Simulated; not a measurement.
What a trial cell of Cs₃V relaxes into

Theory: DFT PBE, scalar-relativistic, plane waves, PAW. Cutoff 420 eV, Γ-centred k mesh, Gaussian smearing, collinear spin, first started from parallel moments.

The start puts Cs₃V on the BiF3 (D0_3) structure type (Fm-3m, No. 225), with V in place of Bi, Cs in place of F, at a guessed volume.

```
Cs V
1.0
     0.00000    4.40142    4.40142
     4.40142    0.00000    4.40142
     4.40142    4.40142    0.00000
Cs V
3 1
Direct
  0.50000 0.50000 0.50000
  0.25000 0.25000 0.25000
  0.75000 0.75000 0.75000
  0.00000 0.00000 0.00000
```

Steps on the 10×10×10 mesh (4 atoms). 8 of 10 steps are shown, and the free energy counts from the last. Trial steps that were taken back and renewals of the plane-wave basis can be among the rows.

| step | ΔF (meV/atom) | V (Å³/atom) | P (GPa) |
| --- | --- | --- | --- |
| 1 | 150.7 | 42.63 | 3.11 |
| 2 | 88.2 | 46.63 | 1.98 |
| 3 | 30.4 | 53.57 | 0.83 |
| 4 | 12.4 | 61.37 | -0.06 |
| 6 | 3.8 | 60.74 | 0.28 |
| 7 | 0.8 | 63.25 | 0.12 |
| 8 | 0.1 | 65.08 | 0.02 |
| 10 | 0.0 | 65.46 | 0.00 |

A final relaxation ran on a 8×8×8 mesh. The relaxed crystal, Fm-3m (No. 225):

Space group Fm-3m (No. 225). a = 10.156 Å, b = 10.156 Å, c = 10.156 Å, α = 90.00°, β = 90.00°, γ = 90.00°
| atom | site | symmetry | x | y | z |
| --- | --- | --- | --- | --- | --- |
| Cs | 4b | m-3m | 0.5000 | 0.0000 | 0.0000 |
| Cs | 8c | -43m | 0.2500 | 0.7500 | 0.7500 |
| V | 4a | m-3m | 0.0000 | 0.0000 | 0.0000 |

```
Volume per atom          : 65.46 Å³
Density                  : 2.85 g/cm³
Energy over the elements : 0.93 eV/atom
Gap on the 8×8×8 mesh    : 0 eV (a metal)
Net moment per atom      : 1.26 μB
Largest site moment      : 3.96 μB
```

The zero of energy is the elements' standard structures at the same level; no fitted shifts are applied.

The final run used a 8×8×8 mesh on its 4-atom cell and 0.10 eV smearing. For metals, differences of a few meV/atom aren't resolved.

A structure relaxed within its symmetry needn't be a true minimum.

Cost: 3 runs of about 8.4 core-minutes in all, on Intel Xeon Platinum 8488C (Sapphire Rapids) (shared hosts).